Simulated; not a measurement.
Level of theory: DFT PBE, scalar-relativistic, plane waves, PAW. All cells share a 420 eV cutoff and Γ-centred k meshes spaced at most about 0.3 Å⁻¹ (about 0.25 or finer for metals, 2π included). Spin is collinear in cells that carry moments; the others ran without spin or lost their moments.

Temperature and zero-point effects are left out.

Two forms of Sc5S were relaxed alike.

A. (no moments)

```xyz
6
Lattice="3.4080 0.0000 0.0000 -1.7040 2.9514 0.0000 0.0000 0.0000 13.7790" Properties=species:S:1:pos:R:3 pbc="T T T"
Sc    1.7040    0.9838   12.1647
Sc    0.0000    1.9676    1.6143
Sc    0.0000    1.9676    9.5039
Sc    1.7040    0.9838    4.2751
Sc    0.0000    0.0000    6.8895
S     0.0000    0.0000    0.0000
```

B. (parallel moments up to 0.4 μB)

```xyz
6
Lattice="3.3754 0.0000 0.0000 -1.6877 2.9232 0.0000 0.0000 0.0000 14.3664" Properties=species:S:1:pos:R:3 pbc="T T T"
Sc    0.0000    1.9488   12.7509
Sc    1.6877    0.9744    1.6155
Sc    0.0000    0.0000    4.1947
Sc    0.0000    0.0000   10.1717
Sc    0.0000    0.0000    7.1832
S     0.0000    0.0000    0.0000
```

Task: Which is lower in energy, and by how much?

Result: A is lower, by 133 meV/atom. A has space group P-3m1 (No. 164), 23.1 Å³/atom and no gap on its mesh; B has space group P-3m1 (No. 164), 23.6 Å³/atom and no gap. Counting Sc atoms around S (those within 1.25 times the shortest such distance or 1.15 times the sum of covalent radii), A and B both have S 6. Their magnetic states differ too. Both come from invented guesses.

A magnetic state wasn't ruled out in cells without spin, among them P-3m1 at 23.1 Å³/atom. Another magnetic order may lie lower. Cells relaxed within their symmetry can be saddle points.
